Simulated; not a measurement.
A single layer of CaBrCl after relaxation (a trial structure of the 1T type):

```xyz
3
Lattice="4.1386 0.0000 0.0000 -2.0693 3.5841 0.0000 0.0000 0.0000 32.0000" Properties=species:S:1:pos:R:3 pbc="T T F"
Ca    0.0000    0.0000   16.0825
Cl    0.0000    2.3894   17.4596
Br    2.0693    1.1947   14.4579
```

The calculation used DFT PBE+D3(BJ), scalar-relativistic, plane waves, PAW. Cutoff 420 eV; k points 6×6×1 on the computed 3-atom cell (Γ-centred); Gaussian smearing, width 0.02 eV; no spin polarisation. No periodic images along c.

* Band gap on the sampled k points: 5.13 eV
* Least direct gap: 5.52 eV
* Ionisation potential from the Kohn-Sham band edge: 7.50 eV (top face), 7.76 eV (bottom face)
* Electron affinity from the Kohn-Sham band edge: 2.38 eV (top face), 2.63 eV (bottom face)
* Bader charges (e): Ca1 1.53, Cl2 -0.79, Br3 -0.75

The PBE+D3(BJ) single point behind this (3 atoms in its input) took 51 s of wall time on one thread (processor not recorded). The program was a development build.
